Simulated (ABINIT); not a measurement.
# HfGe (Pm-3m) in ABINIT: settings compared

Aim: see how the results for HfGe move with the level of theory and the settings. Levels: LDA, LDA-PZ, SCAN. Tasks: single point.

Everything below comes from runs of ABINIT 10.8.3 (patched build). Logs are shortened: lines on timing, memory, paths and dates and some standing lists are left out, and cuts for length are marked. The log counts tension as positive stress, the text compression.

### 1 The crystal as given

Symmetry: Pm-3m, No. 221, cubic system. Conventional cell: a = 3.596 Å, b = 3.596 Å, c = 3.596 Å, α = 90.00°, β = 90.00°, γ = 90.00°. Hf (site symmetry m-3m) has 8 Ge at 3.11 Å as nearest neighbours. Ge (site symmetry m-3m) has 8 Hf at 3.11 Å as nearest neighbours.

The cell was built by a generator and needn't be a form met in nature.

### 2 Single point, LDA (cell stretched)

Input file run.abi:

```
pp_dirpath "./"
pseudos "Hf.upf, Ge.upf"

acell 3.6430874904 3.6430874904 3.6430874904 Angstrom
rprim
     1.0000000000     0.0000000000     0.0000000000
     0.0000000000     1.0000000000     0.0000000000
     0.0000000000     0.0000000000     1.0000000000
ntypat 2
znucl 72 32
natom 2
typat 1 2
xred
     0.0000000000     0.0000000000     0.0000000000
     0.5000000000     0.5000000000     0.5000000000
chkprim 0
chksymtnons 0
tolsym 1.0e-6

ecut 35.0

kptopt 1
ngkpt 5 5 5
nshiftk 1
shiftk 0.0 0.0 0.0

ixc 7

nband 17
occopt 3
tsmear 0.00183747

nstep 100
tolvrs 1.0e-10

iomode 3
prtwf 0
prteig 0
prtebands 0
prtden 1
prtvha 1
prtvclmb 1
prtpot 1
prtelf 1
```

Potentials or basis: PseudoDojo NC SR LDA v0.4.1 standard.

Launch:

```console
> abinit run.abi > log 2>&1
```

run.abo:

```text
.Version 10.8.3 of ABINIT
 Symmetries : space group Pm -3 m (#221); Bravais cP (primitive cubic)
================================================================================
 Values of the parameters that define the memory need of the present run
     intxc =       0    ionmov =       0      iscf =       7    lmnmax =       8
     lnmax =       8     mgfft =      40  mpssoang =       4    mqgrid =    3001
     natom =       2  nloc_mem =       1    nspden =       1   nspinor =       1
    nsppol =       1      nsym =      48    n1xccc =    2501    ntypat =       2
    occopt =       3   xclevel =       1
       mpw =        3243          nfft =       64000          nkpt =          10
================================================================================
================================================================================

--------------------------------------------------------------------------------
------------- Echo of variables that govern the present computation ------------
--------------------------------------------------------------------------------
 -outvars: echo values of preprocessed input variables --------
            acell      6.8844376096E+00  6.8844376096E+00  6.8844376096E+00 Bohr
              amu      1.78490000E+02  7.26100000E+01
          chkprim           0
      chksymtnons           0
             ecut      3.50000000E+01 Hartree
              ixc           7
         kptrlatt        5    0    0      0    5    0      0    0    5
          kptrlen      3.44221880E+01
            natom           2
            nband          17
            ngfft          40      40      40
             nkpt          10
            nstep         100
             nsym          48
           ntypat           2
           occopt           3
        prtebands           0
           prteig           0
           prtelf           1
           prtpot           1
         prtvclmb           1
           prtvha           1
            prtwf           0
          spgroup         221
           tolsym      1.00000000E-06
           tolvrs      1.00000000E-10
           tsmear      1.83747000E-03 Hartree
            typat      1  2
           xangst      0.0000000000E+00  0.0000000000E+00  0.0000000000E+00
                       1.8215437452E+00  1.8215437452E+00  1.8215437452E+00
            xcart      0.0000000000E+00  0.0000000000E+00  0.0000000000E+00
                       3.4422188048E+00  3.4422188048E+00  3.4422188048E+00
             xred      0.0000000000E+00  0.0000000000E+00  0.0000000000E+00
                       5.0000000000E-01  5.0000000000E-01  5.0000000000E-01
            znucl       72.00000   32.00000

================================================================================

 chkinp: Checking input parameters for consistency.

[... 103 lines left out ...]
- [ -0.00000000E+00,  -0.00000000E+00,  -0.00000000E+00, ]
force_length_stats: {min:   0.00000000E+00, max:   0.00000000E+00, mean:   0.00000000E+00, }
...

 Integrated electronic density in atomic spheres:
 ------------------------------------------------
 Atom  Sphere_radius  Integrated_density
    1        2.00000          8.33212187
    2        2.00000         11.48145569
================================================================================

 ----iterations are completed or convergence reached----

 Mean square residual over all n,k,spin=   56.870E-07; max=  87.067E-05
 reduced coordinates (array xred) for    2 atoms
       0.000000000000      0.000000000000      0.000000000000
       0.500000000000      0.500000000000      0.500000000000
 rms dE/dt=  0.0000E+00; max dE/dt=  0.0000E+00; dE/dt below (all hartree)
    1       0.000000000000      0.000000000000      0.000000000000
    2       0.000000000000      0.000000000000      0.000000000000

 cartesian coordinates (angstrom) at end:
    1      0.00000000000000     0.00000000000000     0.00000000000000
    2      1.82154374520000     1.82154374520000     1.82154374520000

 cartesian forces (hartree/bohr) at end:
    1     -0.00000000000000    -0.00000000000000    -0.00000000000000
    2     -0.00000000000000    -0.00000000000000    -0.00000000000000
 frms,max,avg= 0.0000000E+00 0.0000000E+00   0.000E+00  0.000E+00  0.000E+00 h/b

 cartesian forces (eV/Angstrom) at end:
    1     -0.00000000000000    -0.00000000000000    -0.00000000000000
    2     -0.00000000000000    -0.00000000000000    -0.00000000000000
 frms,max,avg= 0.0000000E+00 0.0000000E+00   0.000E+00  0.000E+00  0.000E+00 e/A
 length scales=  6.884437609577  6.884437609577  6.884437609577 bohr
              =  3.643087490400  3.643087490400  3.643087490400 angstroms
 Fermi (or HOMO) energy (hartree) =   0.23800   Average Vxc (hartree)=  -0.40748
 Eigenvalues (hartree) for nkpt=  10  k points:
 kpt#   1, nband= 17, wtk=  0.00800, kpt=  0.0000  0.0000  0.0000 (reduced coord)
  -2.07736   -0.91852   -0.91852   -0.91852   -0.65351   -0.65351   -0.65347   -0.65347
  -0.65347   -0.13398    0.20167    0.20167    0.28844    0.28844    0.28844    0.31911
   0.33119
      occupation numbers for kpt#   1
   2.00000    2.00000    2.00000    2.00000    2.00000    2.00000    2.00000    2.00000
   2.00000    2.00000    2.00000    2.00000    0.00000    0.00000    0.00000    0.00000
   0.00000
 prteigrs : prtvol=0 or 1, do not print more k-points.

--- !EnergyTerms
iteration_state     : {dtset: 1, }
comment             : Components of total free energy in Hartree
kinetic             :  8.10431741934020E+01
hartree             :  3.28307774560590E+01
xc                  : -3.54329073208360E+01
Ewald energy        : -8.96319858601144E+01
psp_core            :  4.16216140237847E+00
local_psp           : -9.48468984809230E+01
non_local_psp       : -4.37861735724840E+01
internal            : -1.45661852182518E+02
'-kT*entropy'       : -1.15527502811477E-03
total_energy        : -1.45663007457546E+02
total_energy_eV     : -3.96369235767850E+03
band_energy         : -1.53406373209012E+01
...

 Cartesian components of stress tensor (hartree/bohr^3)
  sigma(1 1)=  7.86237629E-04  sigma(3 2)=  0.00000000E+00
  sigma(2 2)=  7.86237629E-04  sigma(3 1)=  0.00000000E+00
  sigma(3 3)=  7.86237629E-04  sigma(2 1)=  0.00000000E+00

-Cartesian components of stress tensor (GPa)         [Pressure= -2.3132E+01 GPa]
- sigma(1 1)=  2.31319097E+01  sigma(3 2)=  0.00000000E+00
- sigma(2 2)=  2.31319097E+01  sigma(3 1)=  0.00000000E+00
- sigma(3 3)=  2.31319097E+01  sigma(2 1)=  0.00000000E+00

== END DATASET(S) ==============================================================
================================================================================

 -outvars: echo values of variables after computation  --------
            acell      6.8844376096E+00  6.8844376096E+00  6.8844376096E+00 Bohr
           etotal     -1.4566300746E+02
            fcart     -0.0000000000E+00 -0.0000000000E+00 -0.0000000000E+00
                      -0.0000000000E+00 -0.0000000000E+00 -0.0000000000E+00
           strten      7.8623762943E-04  7.8623762943E-04  7.8623762943E-04
                       0.0000000000E+00  0.0000000000E+00  0.0000000000E+00
           xangst      0.0000000000E+00  0.0000000000E+00  0.0000000000E+00
                       1.8215437452E+00  1.8215437452E+00  1.8215437452E+00
             xred      0.0000000000E+00  0.0000000000E+00  0.0000000000E+00
                       5.0000000000E-01  5.0000000000E-01  5.0000000000E-01
 Calculation completed.
```

Wall time 20 s (1 thread of Arm Neoverse V2, shared host); peak memory 0.07 GiB.

Results:

```yaml
Free_energy: -3963.6924 eV
Band_gap_on_the_k_mesh: none (metal or under the smearing width)
Valence_electrons_inside_the_program's_atomic_spheres: Hf 8.33; Ge 11.48
```

Levels at points of the mesh, in eV from the Fermi level:
| k point | band 10 | band 11 | band 12 | band 13 | band 14 | band 15 | band 16 | band 17 |
| --- | --- | --- | --- | --- | --- | --- | --- | --- |
| (0.00, 0.00, 0.00) | -10.12 | -0.99 | -0.99 | 1.37 | 1.37 | 1.37 | 2.21 | 2.54 |

Caveat: the cutoff is too short for stress, so the log's stress isn't used. The run has no spin-orbit coupling, so splittings on Hf are missing.

### 3 Single point, LDA-PZ (atoms moved at random)

Input file run.abi:

```
# Pseudopotentials
pp_dirpath "./"
pseudos "Hf.LDA_PW-JTH.xml, Ge.LDA_PW-JTH.xml"

# Structure
acell 3*1.0 Angstrom
rprim
     3.5957693100     0.0000000000     0.0000000000
     0.0000000000     3.5957693100     0.0000000000
     0.0000000000     0.0000000000     3.5957693100
ntypat 2
znucl 72 32
natom 2
typat 1 2
xred
    -0.0007700000    -0.0019560000    -0.0013580000
     0.4994770000     0.5002760000     0.4994660000
chkprim 0
chksymtnons 0
tolsym 1.0e-6

# Plane-wave basis
ecut 22.0
pawecutdg 44.0

# k points
kptopt 1
ngkpt 5 5 5
nshiftk 1
shiftk 0.0 0.0 0.0

# Exchange and correlation
ixc 2

# Bands and occupations
nband 17
occopt 3
tsmear 0.00183747

# SCF cycle
nstep 100
tolvrs 1.0e-9

# Output
iomode 3
prtwf 0
prtden 0
prteig 0
prtebands 0
enunit 1
```

Potentials or basis: JTH PAW LDA v2.0.

Launch:

```console
> abinit run.abi > log 2>&1
```

Wall time 45 s (1 thread of Arm Neoverse V2, shared host); peak memory 0.14 GiB.

The run converged. Its results:

```
Free energy                                           : -3975.3331 eV
Pressure                                              : -21.4 GPa
Band gap on the k mesh                                : none (metal or under the smearing width)
Valence electrons inside the program's atomic spheres : Hf 9.29; Ge 12.23
```

Levels at points of the mesh, in eV from the Fermi level:
| k point | band 9 | band 10 | band 11 | band 12 | band 13 | band 14 | band 15 | band 16 | band 17 |
| --- | --- | --- | --- | --- | --- | --- | --- | --- | --- |
| (0.00, 0.00, 0.00) | -24.22 | -10.33 | -1.06 | -1.06 | 1.43 | 1.43 | 1.43 | 2.59 | 2.67 |

The run has no spin-orbit coupling, so splittings on Hf are missing.

### 4 Single point, SCAN

Input file run.abi:

```
# Pseudopotentials
pp_dirpath "./"
pseudos "Hf.upf, Ge.upf"

# Structure
acell 3*1.0
rprim
     6.7950192032     0.0000000000     0.0000000000
     0.0000000000     6.7950192032     0.0000000000
     0.0000000000     0.0000000000     6.7950192032
ntypat 2
znucl 72 32
natom 2
typat 1 2
xred
     0.0000000000     0.0000000000     0.0000000000
     0.5000000000     0.5000000000     0.5000000000

# Plane-wave basis
ecut 48.0

# k points
kptopt 1
ngkpt 5 5 5
nshiftk 1
shiftk 0.0 0.0 0.0

# Exchange and correlation
ixc -263267
usekden 1
nc_xccc_gspace 1
boxcutmin 3.0

# Bands and occupations
nband 17
occopt 3
tsmear 0.05 eV

# SCF cycle
nstep 100
tolvrs 1.0e-9

# Output
iomode 3
prtwf 0
prtden 0
prteig 0
prtebands 0
enunit 2
```

Potentials or basis: PseudoDojo NC SR PBE v0.4.1 standard.

Launch:

```console
> abinit run.abi > log 2>&1
```

Wall time 8.1 min (1 thread of AMD EPYC 7R43 (Zen 3), shared host); peak memory 0.21 GiB.

The run converged. Its results:

```
Free energy                                           : -4026.3780 eV
Pressure                                              : -19.0 GPa
Band gap on the k mesh                                : none (metal or under the smearing width)
Valence electrons inside the program's atomic spheres : Hf 8.35; Ge 11.49
```

Levels at points of the mesh, in eV from the Fermi level:
| k point | band 11 | band 12 | band 13 | band 14 | band 15 | band 16 |
| --- | --- | --- | --- | --- | --- | --- |
| (0.00, 0.00, 0.00) | -1.20 | -1.20 | 1.56 | 1.56 | 1.56 | 2.64 |

Caveat: a meta-GGA on potentials with a model core is unreliable; so large a pressure means that the cell lies far from this level's equilibrium, or that cutoff or potentials fall short; the potentials were made for another functional, which shifts forces and pressure. Spin-orbit coupling is left out, which matters for the levels of Hf.

### 5 Summary

```csv
level,potentials or basis,cell,cutoff (eV),fine-grid cutoff,gap on the mesh (eV),pressure (GPa)
LDA,PseudoDojo NC SR LDA v0.4.1 standard,cell stretched,952,-,none,-
LDA-PZ,JTH PAW LDA v2.0,atoms moved at random,599,1197.3 eV,none,-21.4
SCAN,PseudoDojo NC SR PBE v0.4.1 standard,as given,1306,-,none,-19.0
```

Alike in all rows: task single point; no spin polarisation; k mesh 5 × 5 × 5; smearing fermi-dirac 0.05 eV.

Caveats: a meta-GGA on potentials with a model core is unreliable (some runs); so large a pressure means that the cell lies far from this level's equilibrium, or that cutoff or potentials fall short (some runs); the potentials were made for another functional, which shifts forces and pressure (some runs).

Total energies depend on the potentials used, so only differences within one code and one set of settings carry meaning.
